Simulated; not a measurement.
Level of theory: DFT PBE, scalar-relativistic, plane waves, PAW. The screen uses 420 eV, coarse Γ-centred meshes (up to 0.6 Å⁻¹ on the start cell), Gaussian smearing of 0.15 eV, tolerances of 0.08 eV/Å and 0.8 GPa and 16 steps at most, with the symmetry of each start kept. No spin polarisation. Energies are free energies per atom, good to about 0.1 eV/atom between metallic cells, end volumes are rough, and groups of ends are read at 0.1 Å.

Two unrelaxed guesses for In3B2H3:

Cell 1.

```
CELL_PARAMETERS angstrom
5.12750 0.00000 0.00000
-2.56375 4.44054 0.00000
0.00000 0.00000 5.74231
ATOMIC_POSITIONS crystal
In 0.33333 0.66667 0.00000
In 0.66667 0.33333 0.00000
In 0.00000 0.00000 0.00000
B 0.33333 0.66667 0.50000
B 0.66667 0.33333 0.50000
H 0.34188 0.00000 0.00000
H 0.00000 0.34188 0.00000
H 0.65812 0.65812 0.00000
```

Cell 2.

```
CELL_PARAMETERS angstrom
4.82602 0.00000 0.00000
-2.41301 4.17945 0.00000
0.00000 0.00000 6.45609
ATOMIC_POSITIONS crystal
In 0.51795 0.48205 0.00000
In 0.51795 0.03589 0.00000
In 0.96411 0.48205 0.00000
B 0.66667 0.33333 0.17732
B 0.66667 0.33333 0.82268
H 0.61140 0.38860 0.50000
H 0.61140 0.22281 0.50000
H 0.77719 0.38860 0.50000
```

Q: Which is lower as given, and which after relaxing?

A: As given, cell 1 is lower by 2.90 eV/atom. Relaxed, cell 2 is lower by 0.65 eV/atom, so the order turns round. Cell 1 goes from P-62m at 16.3 Å³/atom to P-62m at 18.1 Å³/atom and gains 0.87 eV/atom. Cell 2 goes from P-6m2 at 16.3 Å³/atom to P-6m2 at 22.2 Å³/atom and gains 4.42 eV/atom. The closest pair in cell 1 goes from In–H at 1.69 Å to In–H at 1.90 Å. The closest pair in cell 2 goes from H–H at 0.80 Å to B–H at 1.37 Å. At the end: counting B or H atoms around In (for each partner element, those within 1.25 times its shortest distance or 1.15 times the sum of covalent radii, where it is the nearest in units of that sum or under 1.3; a plus sign parts groups by distance over the sum of covalent radii; a slash parts the counts of unlike sites), cell 1 has In 3/2+3 and cell 2 has In 2. Cell 2 holds B–B pairs (shortest 1.70 Å); in cell 1 the shortest B–B distance is 3.55 Å.

With hydrogen, zero-point motion can shift such differences by 10 meV/atom or more.

Of two of the runs behind this (PBE cell relaxation; inputs of 8 atoms), the shorter needed 52 s of wall time and the longer 68 s, on one thread of Intel Xeon at 2.7 GHz. Launch command: `dft run input.yaml --threads 1 --pin off --max-ram 2560MiB --backend cpu --events-out ev --progress --plain --runs-dir out`. The hosts were shared, so the times are rough. The program was a development build.
